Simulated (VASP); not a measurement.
# BN: gap at finite temperature by one special displaced supercell

BN, F-43m (no. 216), 2 atoms in the cell. PBE, special (one-shot) thermal displacements in a supercell; PAW potentials N, B (PBE set).

Variation: as recommended; Supercell: 4 × 4 × 4.

## Input

INCAR.step1:
```
SYSTEM = BN
  PREC = Accurate
  ENCUT = 460
  EDIFF = 1E-8
  LREAL = .FALSE.
  LASPH = .TRUE.
  LWAVE = .FALSE.
  LCHARG = .FALSE.
  ALGO = Normal
  NELM = 100
  ISMEAR = 0
  SIGMA = 0.01
  EFERMI = MIDGAP
  GGA = PE
  IBRION = 2
  ISIF = 3
  NSW = 60
  EDIFFG = -0.001
```

INCAR.step2:
```
SYSTEM = BN
  PREC = Accurate
  ENCUT = 460
  EDIFF = 1E-7
  LREAL = .FALSE.
  LASPH = .TRUE.
  LWAVE = .FALSE.
  LCHARG = .FALSE.
  ALGO = Normal
  NELM = 100
  ISMEAR = 0
  SIGMA = 0.01
  EFERMI = MIDGAP
  GGA = PE
  IBRION = 6
  NFREE = 2
  POTIM = 0.015
  NSW = 1
  PHON_LMC = .TRUE.
  PHON_NSTRUCT = 0
  PHON_NTLIST = 5
  PHON_TLIST = 0.0 150.0 300.0 450.0 600.0
  KPAR = 2
```

INCAR.step3:
```
SYSTEM = BN
  PREC = Normal
  ENCUT = 460
  EDIFF = 1E-6
  LREAL = Auto
  LASPH = .TRUE.
  LWAVE = .FALSE.
  LCHARG = .FALSE.
  ALGO = Normal
  NELM = 100
  ISMEAR = 0
  SIGMA = 0.01
  EFERMI = MIDGAP
  GGA = PE
  NCORE = 2
  NBANDS = 280
```

KPOINTS.step1:
```
k-points
0
Gamma
  14 14 14
```

KPOINTS.step2:
```
Automatic mesh
0
Gamma
  2 2 2
  0 0 0
```

POSCAR.step1:
```
BN
1.0
    0.0000000000      1.8130010000      1.8130010000
    1.8130010000      0.0000000000      1.8130010000
    1.8130010000      1.8130010000      0.0000000000
N B
1 1
Direct
    0.2500000000      0.2500000000      0.2500000000
    0.0000000000      0.0000000000      0.0000000000
```

POSCAR.step2:
```
N  B
 1.0000000000000000
     0.0000000000000000    7.2459263247330146    7.2459263247330146
     7.2459263247330146    0.0000000000000000    7.2459263247330146
     7.2459263247330146    7.2459263247330146    0.0000000000000000
 N   B
  64  64
Direct
  0.0625000000000000  0.0625000000000000  0.0625000000000000
  0.0625000000000000  0.0625000000000000  0.3125000000000001
  0.0625000000000000  0.0625000000000000  0.5624999999999999
  0.0625000000000000  0.0625000000000000  0.8125000000000000
  0.0625000000000000  0.3125000000000001  0.0625000000000000
  0.0625000000000000  0.3125000000000000  0.3125000000000000
  0.0624999999999997  0.3124999999999997  0.5625000000000003
  0.0625000000000000  0.3125000000000001  0.8125000000000000
  0.0625000000000000  0.5625000000000001  0.0625000000000000
  0.0625000000000000  0.5625000000000001  0.3125000000000001
  0.0624999999999998  0.5624999999999999  0.5625000000000002
  0.0624999999999998  0.5624999999999998  0.8125000000000002
  0.0625000000000001  0.8125000000000000  0.0624999999999999
  0.0625000000000000  0.8125000000000000  0.3125000000000001
  0.0624999999999998  0.8124999999999999  0.5625000000000002
  0.0624999999999998  0.8125000000000000  0.8125000000000002
  0.3125000000000001  0.0625000000000000  0.0625000000000000
  0.3125000000000000  0.0625000000000000  0.3125000000000000
  0.3124999999999997  0.0624999999999997  0.5625000000000003
  0.3125000000000001  0.0625000000000000  0.8125000000000000
  0.3125000000000000  0.3125000000000000  0.0625000000000000
  0.3125000000000000  0.3125000000000000  0.3125000000000000
  0.3124999999999999  0.3124999999999999  0.5625000000000002
  0.3125000000000000  0.3125000000000000  0.8125000000000001
  0.3125000000000001  0.5625000000000001  0.0625000000000000
  0.3124999999999999  0.5625000000000003  0.3125000000000001
  0.3124999999999999  0.5624999999999999  0.5625000000000001
  0.3125000000000001  0.5625000000000003  0.8125000000000000
  0.3125000000000002  0.8125000000000002  0.0624999999999998
  0.3125000000000000  0.8125000000000001  0.3125000000000000
  0.3124999999999999  0.8124999999999999  0.5625000000000002
  0.3124999999999997  0.8124999999999999  0.8125000000000003
  0.5625000000000002  0.0625000000000001  0.0624999999999999
  0.5625000000000002  0.0625000000000000  0.3125000000000000
  0.5624999999999999  0.0624999999999998  0.5625000000000002
  0.5624999999999998  0.0624999999999998  0.8125000000000002
  0.5625000000000002  0.3125000000000001  0.0624999999999999
  0.5625000000000003  0.3125000000000000  0.3125000000000000
  0.5624999999999999  0.3124999999999999  0.5625000000000001
  0.5625000000000003  0.3125000000000001  0.8125000000000000
  0.5625000000000002  0.5625000000000002  0.0624999999999999
  0.5625000000000002  0.5625000000000002  0.3125000000000000
  0.5624999999999999  0.5624999999999999  0.5625000000000002
  0.5625000000000002  0.5625000000000002  0.8125000000000001
  0.5624999999999999  0.8125000000000000  0.0625000000000000
  0.5625000000000002  0.8125000000000001  0.3125000000000000
  0.5625000000000003  0.8125000000000002  0.5624999999999998
  0.5624999999999999  0.8125000000000001  0.8125000000000001
  0.8125000000000000  0.0625000000000001  0.0624999999999999
  0.8125000000000000  0.0624999999999999  0.3125000000000001
  0.8124999999999999  0.0624999999999998  0.5625000000000002
  0.8125000000000000  0.0624999999999998  0.8125000000000002
  0.8125000000000002  0.3125000000000002  0.0624999999999998
  0.8125000000000001  0.3125000000000000  0.3125000000000000
  0.8124999999999999  0.3124999999999999  0.5625000000000002
  0.8124999999999999  0.3124999999999997  0.8125000000000003
  0.8124999999999999  0.5624999999999998  0.0625000000000002
  0.8125000000000001  0.5625000000000002  0.3125000000000000
  0.8125000000000002  0.5625000000000003  0.5624999999999998
[... 24 lines left out ...]
  0.2499999999999999  0.0000000000000000  0.7500000000000001
  0.2500000000000000  0.2500000000000000 -0.0000000000000000
  0.2500000000000000  0.2500000000000000  0.2500000000000000
  0.2499999999999999  0.2499999999999999  0.5000000000000001
  0.2499999999999999  0.2499999999999999  0.7500000000000001
  0.2500000000000000  0.4999999999999999 -0.0000000000000000
  0.2500000000000001  0.5000000000000002  0.2499999999999999
  0.2500000000000002  0.5000000000000000  0.4999999999999999
  0.2499999999999998  0.4999999999999998  0.7500000000000002
  0.2500000000000001  0.7500000000000001 -0.0000000000000001
  0.2499999999999999  0.7500000000000001  0.2500000000000001
  0.2500000000000001  0.7500000000000000  0.5000000000000000
  0.2499999999999999  0.7500000000000001  0.7500000000000000
  0.4999999999999999  0.0000000000000000 -0.0000000000000000
  0.5000000000000001  0.0000000000000001  0.2499999999999999
  0.4999999999999998 -0.0000000000000001  0.5000000000000001
  0.4999999999999999  0.0000000000000000  0.7500000000000001
  0.4999999999999999  0.2500000000000000 -0.0000000000000000
  0.5000000000000002  0.2500000000000001  0.2499999999999999
  0.4999999999999999  0.2500000000000001  0.4999999999999999
  0.4999999999999998  0.2499999999999998  0.7500000000000002
  0.4999999999999999  0.4999999999999999 -0.0000000000000000
  0.4999999999999999  0.4999999999999999  0.2500000000000000
  0.4999999999999999  0.4999999999999999  0.4999999999999999
  0.4999999999999999  0.4999999999999999  0.7500000000000001
  0.4999999999999999  0.7500000000000001 -0.0000000000000000
  0.4999999999999999  0.7500000000000001  0.2500000000000001
  0.4999999999999999  0.7500000000000000  0.5000000000000000
  0.4999999999999999  0.7500000000000001  0.7500000000000001
  0.7500000000000001  0.0000000000000000 -0.0000000000000000
  0.7500000000000001  0.0000000000000001  0.2499999999999999
  0.7500000000000001  0.0000000000000001  0.4999999999999998
  0.7500000000000001  0.0000000000000000  0.7500000000000001
  0.7500000000000001  0.2500000000000000 -0.0000000000000000
  0.7500000000000001  0.2499999999999999  0.2500000000000001
  0.7500000000000001  0.2500000000000001  0.4999999999999999
  0.7500000000000001  0.2499999999999999  0.7500000000000000
  0.7500000000000001  0.4999999999999999 -0.0000000000000000
  0.7500000000000001  0.4999999999999999  0.2500000000000001
  0.7500000000000000  0.4999999999999999  0.5000000000000000
  0.7500000000000001  0.4999999999999999  0.7500000000000001
  0.7500000000000001  0.7500000000000001 -0.0000000000000000
  0.7500000000000001  0.7500000000000001  0.2499999999999999
  0.7500000000000001  0.7500000000000001  0.4999999999999999
  0.7500000000000001  0.7500000000000001  0.7500000000000001
```

Commands (each step's output is kept before the next begins; the step before writes the POSCAR.T files):
```
cat potpaw_PBE.64/N/POTCAR potpaw_PBE.64/B/POTCAR > POTCAR
cp INCAR.step1 INCAR
cp KPOINTS.step1 KPOINTS
cp POSCAR.step1 POSCAR
mpirun -np 8 vasp_std > vasp.out
cp CONTCAR POSCAR
cp INCAR.step2 INCAR
cp KPOINTS.step2 KPOINTS
cp POSCAR.step2 POSCAR
mpirun -np 8 vasp_std > vasp.out
cp INCAR.step3 INCAR
mpirun -np 8 vasp_std > vasp.out
cp POSCAR.T=0. POSCAR
mpirun -np 8 vasp_std > vasp.out
cp POSCAR.T=150. POSCAR
mpirun -np 8 vasp_std > vasp.out
cp POSCAR.T=300. POSCAR
mpirun -np 8 vasp_std > vasp.out
cp POSCAR.T=450. POSCAR
mpirun -np 8 vasp_std > vasp.out
cp POSCAR.T=600. POSCAR
mpirun -np 8 vasp_std > vasp.out
```

## Result

- Zero-point change of the gap (meV): -258
- Gap with the atoms at rest (eV): 4.453
- Atoms: 128

Gap at the supercell's Gamma point:

| T (K) | averaged edges (eV) | extreme levels (eV) | change (meV) |
|---|---|---|---|
| 0 | 4.194 | 3.979 | -258.2 |
| 150 | 4.194 | 3.979 | -258.5 |
| 300 | 4.188 | 3.972 | -265.1 |
| 450 | 4.167 | 3.948 | -285.5 |
| 600 | 4.135 | 3.910 | -317.3 |

Limits: The shift is that of supercells of 128 atoms and isn't converged in their size; the gap is that between states which the supercell folds onto Gamma, and can miss the true band edges; in this polar crystal the coupling to long waves, often the larger part of the shift, is missing.

VASP 6.6.1 took 4796 s on 8 cores (Intel Xeon 6975P-C (Granite Rapids)), a shared host.
